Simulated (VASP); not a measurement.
# CdTe in VASP: notebook

One sheet, CdTe, is run at these levels: PBE+D3(BJ); tasks: single point.

All numbers are computed with VASP 6.6.1; they aren't measurements. Logs are shortened: lines on timing, memory, paths and dates and some standing lists are left out, and cuts for length are marked.

## (1) Starting point

The cell holds a sheet with vacuum, 2 atoms: a = 3.038 Å, b = 3.038 Å, c = 31.570 Å, α = 90.00°, β = 90.00°, γ = 90.00°.

The cell was built by a generator and needn't be a form met in nature.

## (2) Single point, PBE+D3(BJ)

INCAR reads:

```
PREC = Accurate
ENCUT = 520
EDIFF = 1E-6
ISMEAR = 0
SIGMA = 0.1
LREAL = False
LASPH = True
NELM = 100
ALGO = Fast
ISIF = 2
LWAVE = False
LCHARG = False
LDIPOL = True
IDIPOL = 3
DIPOL = 0.5 0.5 0.285
GGA = PE
IVDW = 12
NBANDS = 16
```

KPOINTS reads:

```
regular mesh
0
Gamma
  18 18 1
```

POSCAR reads:

```
CdTe
1.0
    3.0379961166      0.0000000000      0.0000000000
    0.0000000000      3.0379961166      0.0000000000
    0.0000000000      0.0000000000     31.5700002400
Cd Te
1 1
Direct
    0.0000000000      0.0000000000      0.2383793255
    0.5000000000      0.5000000000      0.3317822160
```

Potentials or basis: VASP PAW PBE potentials, release 64 (Cd, Te).

The run is started by

```sh
$ cat potpaw_PBE.64/Cd/POTCAR potpaw_PBE.64/Te/POTCAR > POTCAR
$ mpirun -np 1 vasp_std > vasp.out
```

OUTCAR:

```text
PREC = Accurate
   ENCUT = 520
   EDIFF = 1E-6
   ISMEAR = 0
   LREAL = False
   LASPH = True
   NELM = 100
   ISIF = 2
   GGA = PE
   IVDW = 12
 IVDW          = 12

 ion  position               nearest neighbor table
   1  0.000  0.000  0.238-   2 3.65   2 3.65   2 3.65   2 3.65
   2  0.500  0.500  0.332-   1 3.65   1 3.65   1 3.65   1 3.65

  LATTYP: Found a simple tetragonal cell.
 ALAT       =     3.0379961166
 C/A-ratio  =    10.3917184316

  Lattice vectors:

 A1 = (   3.0379961166,   0.0000000000,   0.0000000000)
 A2 = (   0.0000000000,   3.0379961166,   0.0000000000)
 A3 = (   0.0000000000,   0.0000000000,  31.5700002400)

Analysis of symmetry for initial positions (statically):
=====================================================================
 Subroutine PRICEL returns:
 Original cell was already a primitive cell.

 Routine SETGRP: Setting up the symmetry group for a
 simple tetragonal supercell.

 Subroutine GETGRP returns: Found  8 space group operations
 (whereof  8 operations were pure point group operations)
 out of a pool of 16 trial point group operations.

The static configuration has the point symmetry C_4v.

Analysis of symmetry for dynamics (positions and initial velocities):
=====================================================================
 Subroutine PRICEL returns:
 Original cell was already a primitive cell.

 Routine SETGRP: Setting up the symmetry group for a
 simple tetragonal supercell.

 Subroutine GETGRP returns: Found  8 space group operations
 (whereof  8 operations were pure point group operations)
 out of a pool of 16 trial point group operations.

The dynamic configuration has the point symmetry C_4v.

 Subroutine INISYM returns: Found  8 space group operations
 (whereof  8 operations are pure point group operations),
 and found     1 'primitive' translations

----------------------------------------------------------------------------------------

                                     Primitive cell

  volume of cell :     291.3728

  direct lattice vectors                    reciprocal lattice vectors
     3.037996117  0.000000000  0.000000000     0.329164344  0.000000000  0.000000000
     0.000000000  3.037996117  0.000000000     0.000000000  0.329164344  0.000000000
     0.000000000  0.000000000 31.570000240     0.000000000  0.000000000  0.031675641

  length of vectors
     3.037996117  3.037996117 31.570000240     0.329164344  0.329164344  0.031675641

  position of ions in fractional coordinates (direct lattice)
     0.000000000  0.000000000  0.238379325
     0.500000000  0.500000000  0.331782216

  ion indices of the primitive-cell ions
   primitive index   ion index
                 1           1
                 2           2

----------------------------------------------------------------------------------------

 KPOINTS: regular mesh

Automatic generation of k-mesh.
 Grid dimensions read from file:
 generate k-points for:   18   18    1

 Generating k-lattice:

  Cartesian coordinates                     Fractional coordinates (reciprocal lattice)
     0.018286908  0.000000000  0.000000000     0.055555556  0.000000000  0.000000000
     0.000000000  0.018286908  0.000000000     0.000000000  0.055555556  0.000000000
     0.000000000  0.000000000  0.031675641     0.000000000  0.000000000  1.000000000

  Length of vectors
     0.018286908  0.018286908  0.031675641

  Shift w.r.t. Gamma in fractional coordinates (k-lattice)
     0.000000000  0.000000000  0.000000000

 Subroutine IBZKPT returns following result:
 ===========================================

 Found     55 irreducible k-points:

 Following reciprocal coordinates:
            Coordinates               Weight
  0.000000  0.000000  0.000000      1.000000
  0.055556  0.000000  0.000000      4.000000
  0.111111  0.000000  0.000000      4.000000
  0.166667  0.000000  0.000000      4.000000
  0.222222  0.000000  0.000000      4.000000
  0.277778  0.000000  0.000000      4.000000
[... 16 lines left out ...]
  0.277778  0.111111  0.000000      8.000000
  0.333333  0.111111  0.000000      8.000000
 [... further k-points ...]
   k-points           NKPTS =     55   k-points in BZ     NKDIM =     55   number of bands    NBANDS=     16
   number of dos      NEDOS =    301   number of ions     NIONS =      2
   total plane-waves  NPLWV = 138240
   dimension x,y,z NGX =    24 NGY =   24 NGZ =  240
   dimension x,y,z NGXF=    48 NGYF=   48 NGZF=  480
   ions per type =               1   1
   NGX,Y,Z   is equivalent  to a cutoff of  13.13, 13.13, 12.64 a.u.
   NGXF,Y,Z  is equivalent  to a cutoff of  26.27, 26.27, 25.28 a.u.
 SYSTEM =  unknown system
   PREC   = accura    normal or accurate (medium, high low for compatibility)
   ISTART =      0    job   : 0-new  1-cont  2-samecut
   ICHARG =      2    charge: 1-file 2-atom 10-const
   ISPIN  =      1    spin polarized calculation?
   LNONCOLLINEAR =      F non collinear calculations
   LSORBIT =      F    spin-orbit coupling
   LASPH  =      T    aspherical Exc in radial PAW
   ENCUT  =  520.0 eV  38.22 Ry    6.18 a.u.   5.65  5.65 58.70*2*pi/ulx,y,z
   NELM   =    100;   NELMIN=  2; NELMDL= -5     # of ELM steps
   EDIFF  = 0.1E-05   stopping-criterion for ELM
   LREAL  =      F    real-space projection
   EDIFFG = 0.1E-04   stopping-criterion for IOM
   NSW    =      0    number of steps for IOM
   IBRION =     -1    ionic relax: 0-MD 1-quasi-New 2-CG
   NFREE  =      0    steps in history (QN), initial steepest desc. (CG)
   ISIF   =      2    stress and relaxation
   ISYM   =      2    0-nonsym 1-usesym 2-fastsym
   POTIM  = 0.5000    time-step for ionic-motion
   TEBEG  =    0.0;   TEEND  =   0.0 temperature during run
   PSTRESS=    0.0 pullay stress
   NELECT =      18.0000    total number of electrons
   NUPDOWN=      -1.0000    fix difference up-down
   EMIN   =  10.00;   EMAX   =-10.00  energy-range for DOS
   EFERMI =   0.00;   METHOD = LEGACY
   ISMEAR =     0;   SIGMA  =   0.10  broadening in eV -4-tet -1-fermi 0-gaus
   EFERMI_NEDOS =   21; number of points for ismear=-14 and -15
   IALGO  =     68    algorithm
   IMIX   =      4    mixing-type and parameters
     AMIX     =   0.40;   BMIX     =  1.00
     AMIX_MAG =   1.60;   BMIX_MAG =  1.00
  volume/ion in A,a.u.               =     145.69       983.14
  Fermi-wavevector in a.u.,A,eV,Ry     =   0.647166  1.222967  5.698452  0.418824
  Thomas-Fermi vector in A             =   1.715386
   LORBIT       =      0    0 simple, 1 ext, 2 COOP (PROOUT), +10 PAW based schemes
   GGA     = PE    functional components
   LHFCALC =     F    Hartree Fock is set to
   AEXX    =    0.0000 exact exchange contribution
   IVDW    =    12    specifies the selected vdW correction
   LEPSILON=     F    determine dielectric tensor
   LRPA    =     F    only Hartree local field effects (RPA)
 non-spin polarized calculation
 RMM-DIIS sequential band-by-band and
 Gauss-broadening in eV      SIGMA  =   0.10
  energy-cutoff  :      520.00
  volume of cell :      291.37
 maximum number of plane-waves:      7896
 NGX is ok and might be reduce to    24
   NGX = 11   NGY = 11   NGZ =117

 dipolmoment           0.000000      0.000000     -0.000009 electrons x Angstroem

 number of electron      17.9999992 magnetization

 dipolmoment           0.000000      0.000000      0.040688 electrons x Angstroem

 Free energy of the ion-electron system (eV)
  ---------------------------------------------------
  ext. energy  EPLUGINS =         0.00000000
  ---------------------------------------------------
  free energy    TOTEN  =        -3.56628566 eV

  energy without entropy =       -3.56141252  energy(sigma->0) =       -3.56384909

 E-fermi :  -2.7105     XC(G=0):  -2.3167

 val. band max:       -2.7251085237   @ k =   0.3889   0.2778   0.0000
 cond. band min:      -2.7017678769   @ k =   0.3333   0.3333   0.0000
 fundamental gap:      0.0233406468
 Fermi energy:        -2.7104606985

 k-point     1 :       0.0000    0.0000    0.0000
  band No.  band energies     occupation
      1     -15.8841      2.00000
      2     -11.7674      2.00000
      3     -11.4397      2.00000
      4     -10.7851      2.00000
      5     -10.7851      2.00000
      6     -10.6004      2.00000
[... 8 lines left out ...]
     15       2.3707      0.00000
     16       2.4975      0.00000

 k-point     2 :       0.0556    0.0000    0.0000
  band No.  band energies     occupation
      1     -15.8392      2.00000
      2     -11.7506      2.00000
      3     -11.4241      2.00000
      4     -10.8019      2.00000
      5     -10.7837      2.00000
      6     -10.6112      2.00000
[... 8 lines left out ...]
     15       2.4202      0.00000
     16       2.5474      0.00000

 k-point     3 :       0.1111    0.0000    0.0000
  band No.  band energies     occupation
      1     -15.7053      2.00000
      2     -11.7078      2.00000
      3     -11.3742      2.00000
      4     -10.8494      2.00000
      5     -10.7799      2.00000
      6     -10.6420      2.00000
[... 8 lines left out ...]
     15       2.5668      0.00000
     16       2.6972      0.00000

 k-point     4 :       0.1667    0.0000    0.0000
  band No.  band energies     occupation
      1     -15.4855      2.00000
      2     -11.6570      2.00000
      3     -11.2851      2.00000
      4     -10.9199      2.00000
      5     -10.7741      2.00000
      6     -10.6888      2.00000
[... 8 lines left out ...]
     15       2.8031      0.00000
     16       2.9467      0.00000

 k-point     5 :       0.2222    0.0000    0.0000
  band No.  band energies     occupation
      1     -15.1862      2.00000
      2     -11.6119      2.00000
      3     -11.1633      2.00000
      4     -11.0024      2.00000
      5     -10.7670      2.00000
      6     -10.7455      2.00000
[... 8 lines left out ...]
     15       2.8822      0.00000
     16       3.2133      0.00000

 k-point     6 :       0.2778    0.0000    0.0000
  band No.  band energies     occupation
      1     -14.8197      2.00000
      2     -11.5756      2.00000
      3     -11.0885      2.00000
      4     -11.0261      2.00000
      5     -10.8052      2.00000
      6     -10.7592      2.00000
[... 8 lines left out ...]
     15       3.0117      0.00000
     16       3.5608      0.00000
[... 267 lines left out ...]
 k-point    21 :       0.1667    0.1111    0.0000
  band No.  band energies     occupation
      1     -15.3065      2.00000
      2     -11.5595      2.00000
      3     -11.2605      2.00000
      4     -10.9143      2.00000
      5     -10.8336      2.00000
      6     -10.7399      2.00000
[... 8 lines left out ...]
     15       3.0001      0.00000
     16       3.1467      0.00000

 k-point    22 :       0.2222    0.1111    0.0000
  band No.  band energies     occupation
      1     -15.0070      2.00000
      2     -11.5010      2.00000
      3     -11.1531      2.00000
      4     -10.9945      2.00000
      5     -10.8260      2.00000
      6     -10.8015      2.00000
[... 8 lines left out ...]
     15       3.0912      0.00000
     16       3.4117      0.00000

 k-point    23 :       0.2778    0.1111    0.0000
  band No.  band energies     occupation
      1     -14.6401      2.00000
      2     -11.4592      2.00000
      3     -11.0790      2.00000
      4     -11.0230      2.00000
      5     -10.8644      2.00000
      6     -10.8171      2.00000
[... 8 lines left out ...]
     15       3.2080      0.00000
     16       3.7561      0.00000

 k-point    24 :       0.3333    0.1111    0.0000
  band No.  band energies     occupation
      1     -14.2293      2.00000
      2     -11.4293      2.00000
      3     -11.1504      2.00000
      4     -10.9434      2.00000
      5     -10.8808      2.00000
      6     -10.8090      2.00000
[... 8 lines left out ...]
     15       3.6294      0.00000
     16       4.1055      0.00000

 [... further k-points ...]

------------------------ aborting loop because EDIFF is reached ----------------------------------------

 vacuum level on the upper side and lower side of the slab       (xc-potential included)         0.385        -0.400

 Edisp (eV)   -0.55665

 E8    (eV) :    -0.2664

  FORCE on cell =-STRESS in cart. coord.  units (eV):
  Direction    XX          YY          ZZ          XY          YZ          ZX
  --------------------------------------------------------------------------------------
  -------------------------------------------------------------------------------------
  Total       0.01409     0.01409     0.01724     0.00000    -0.00000     0.00000
  in kB       0.07747     0.07747     0.09479     0.00000    -0.00000     0.00000
  external pressure =        0.08 kB  Pullay stress =        0.00 kB

 VOLUME and BASIS-vectors are now :
 -----------------------------------------------------------------------------
  energy-cutoff  :      520.00
  volume of cell :      291.37
      direct lattice vectors                 reciprocal lattice vectors
     3.037996117  0.000000000  0.000000000     0.329164344  0.000000000  0.000000000
     0.000000000  3.037996117  0.000000000     0.000000000  0.329164344  0.000000000
     0.000000000  0.000000000 31.570000240     0.000000000  0.000000000  0.031675641

 POSITION                                       TOTAL-FORCE (eV/Angst)
 -----------------------------------------------------------------------------------
      0.00000      0.00000      7.52564         0.000000      0.000000     -0.006803
      1.51900      1.51900     10.47436         0.000000     -0.000000      0.006803
 -----------------------------------------------------------------------------------
    total drift:                                0.000000      0.000000      0.000052

  FREE ENERGIE OF THE ION-ELECTRON SYSTEM (eV)
  ---------------------------------------------------
  free  energy   TOTEN  =        -4.1229398825 eV

  energy  without entropy=       -4.1180667388  energy(sigma->0) =       -4.12050331

 vacuum level on the upper side and lower side of the slab         2.126         1.328
```

Wall time 3.8 min (1 thread of Intel Xeon Platinum 8488C (Sapphire Rapids), shared host); peak memory 0.54 GiB.

Results:

| Quantity | Value |
| --- | --- |
| Free energy | -4.1229 eV |
| Largest force | 0.007 eV/Å |
| Band gap on the k mesh | none (metal or under the smearing width) |
| Dispersion energy per atom | -0.278 eV |

Forces on the atoms (eV/Å):
```
Cd   0.000  0.000 -0.007
Te   0.000  0.000  0.007
```

Spin-orbit coupling is left out, which matters for the levels of Te.

## (3) Single point, PBE+D3(BJ)

INCAR reads:

```
SYSTEM = CdTe
ALGO     = Fast           ! electronic algorithm
DIPOL    = 0.5 0.5 0.285
EDIFF    = 1E-7           ! SCF threshold, eV
ENCUT    = 520            ! plane-wave cutoff, eV
GGA      = PE             ! functional
IDIPOL   = 3            
ISIF     = 2              ! what is computed and relaxed
ISMEAR   = 0              ! smearing method
IVDW     = 12             ! dispersion correction
LASPH    = .True.         ! aspherical terms in the spheres
LCHARG   = .True.         ! write CHGCAR
LDIPOL   = .True.       
LELF     = .True.         ! ELF
LREAL    = .False.        ! projectors in reciprocal space
LVACPOTAV= .True.       
LVHAR    = .True.       
LWAVE    = .False.        ! write WAVECAR
NBANDS   = 16             ! bands
NELM     = 100            ! most SCF steps
PREC     = Accurate       ! precision mode
SIGMA    = 0.1            ! smearing width, eV
```

KPOINTS reads:

```
k-points
0
Gamma
  18 18 1
  0 0 0
```

POSCAR is that of step 2.

Potentials or basis: VASP PAW PBE potentials, release 64 (Cd, Te).

The run is started by

```sh
$ cat potpaw_PBE.64/Cd/POTCAR potpaw_PBE.64/Te/POTCAR > POTCAR
$ mpirun -np 1 vasp_std > vasp.out
```

Wall time 4.6 min (1 thread of Intel Xeon Platinum 8488C (Sapphire Rapids), shared host); peak memory 0.54 GiB.

Results (log left out):

```yaml
Free_energy: -4.1229 eV
Largest_force: 0.007 eV/Å
Band_gap_on_the_k_mesh: none (metal or under the smearing width)
Dispersion_energy_per_atom: -0.278 eV
Work_function_of_the_upper_face: 4.84 eV
Work_function_of_the_lower_face: 4.05 eV
```

Forces in eV/Å, atoms in the order of the input:
```
Cd   0.000  0.000 -0.007
Te   0.000  0.000  0.007
```

Levels at points of the mesh, in eV from the Fermi level:
```
           k point  band 6  band 7  band 8  band 9  band 10  band 11  band 12  band 13
(0.00, 0.00, 0.00)   -7.89   -5.74   -2.92    1.57     2.87     2.87     3.92     4.28
(0.50, 0.00, 0.00)   -8.03   -5.79   -2.04   -0.98     0.58     3.08     4.72     6.27
(0.50, 0.50, 0.00)   -7.56   -3.85   -3.85    0.51     2.16     2.62     2.62     4.15
```

The run has no spin-orbit coupling, so splittings on Te are missing.

## (4) Single point, PBE+D3(BJ)

INCAR reads:

```
SYSTEM = CdTe
PREC = Accurate
ENCUT = 520
EDIFF = 1E-7
ISMEAR = 0
SIGMA = 0.1
LREAL = .False.
LASPH = .True.
NELM = 100
ALGO = Fast
ISIF = 2
LWAVE = .False.
LCHARG = .False.
LDIPOL = .True.
IDIPOL = 3
DIPOL = 0.5 0.5 0.285
GGA = PE
IVDW = 12
NBANDS = 16
```

KPOINTS reads:

```
regular mesh
0
Gamma
  18 18 1
  0 0 0
```

POSCAR reads:

```
CdTe
1.0
    3.0378039291      0.0000000000      0.0000000000
    0.0000000000      3.0378039291      0.0000000000
    0.0000000000      0.0000000000     31.5700002400
Cd Te
1 1
Direct
    0.0000000000      0.0000000000      0.2391099263
    0.5000000000      0.5000000000      0.3310516152
```

The run is started by

```sh
$ cat potpaw_PBE.64/Cd/POTCAR potpaw_PBE.64/Te/POTCAR > POTCAR
$ mpirun -np 1 vasp_std > vasp.out
```

Run time: 4.2 min. Hardware: 1 thread of Intel Xeon Platinum 8488C (Sapphire Rapids), shared host; peak memory 0.55 GiB.

Results (log left out):

- Free energy: -4.1217 eV
- Largest force: 0.048 eV/Å
- Band gap on the k mesh: none (metal or under the smearing width)
- Dispersion energy per atom: -0.280 eV

Forces on the atoms (eV/Å):
```
Cd   0.000  0.000 -0.048
Te   0.000  0.000  0.048
```

Levels at points of the mesh, in eV from the Fermi level:
| k point | band 7 | band 8 | band 9 | band 10 | band 11 | band 12 |
| --- | --- | --- | --- | --- | --- | --- |
| (0.00, 0.00, 0.00) | -5.78 | -2.89 | 1.65 | 2.85 | 2.85 | 3.95 |
| (0.50, 0.00, 0.00) | -5.82 | -2.09 | -0.97 | 0.64 | 3.09 | 4.70 |
| (0.50, 0.50, 0.00) | -3.88 | -3.88 | 0.47 | 2.09 | 2.61 | 2.61 |

## (5) Overview

| cell | further INCAR settings | gap on the mesh (eV) | largest force (eV/Å) |
| --- | --- | --- | --- |
| P4mm, 145.69 Å³/atom | ALGO = Fast; EDIFF = 1e-06; NBANDS = 16 | none | 0.01 |
| P4mm, 145.69 Å³/atom | ALGO = Fast; EDIFF = 1e-07; NBANDS = 16 | none | 0.01 |
| P4mm, 145.67 Å³/atom | ALGO = Fast; EDIFF = 1e-07; NBANDS = 16 | none | 0.05 |

Alike in all rows: task single point; level PBE+D3(BJ); potentials or basis VASP PAW PBE potentials, release 64 (Cd, Te); no spin polarisation; k mesh 18 × 18 × 1; cutoff (eV) 520; smearing gaussian 0.1 eV.

Every run on the cell as given and a fine mesh finds a metal.

Total energies depend on the potentials used, so only differences within one code and one set of settings carry meaning.
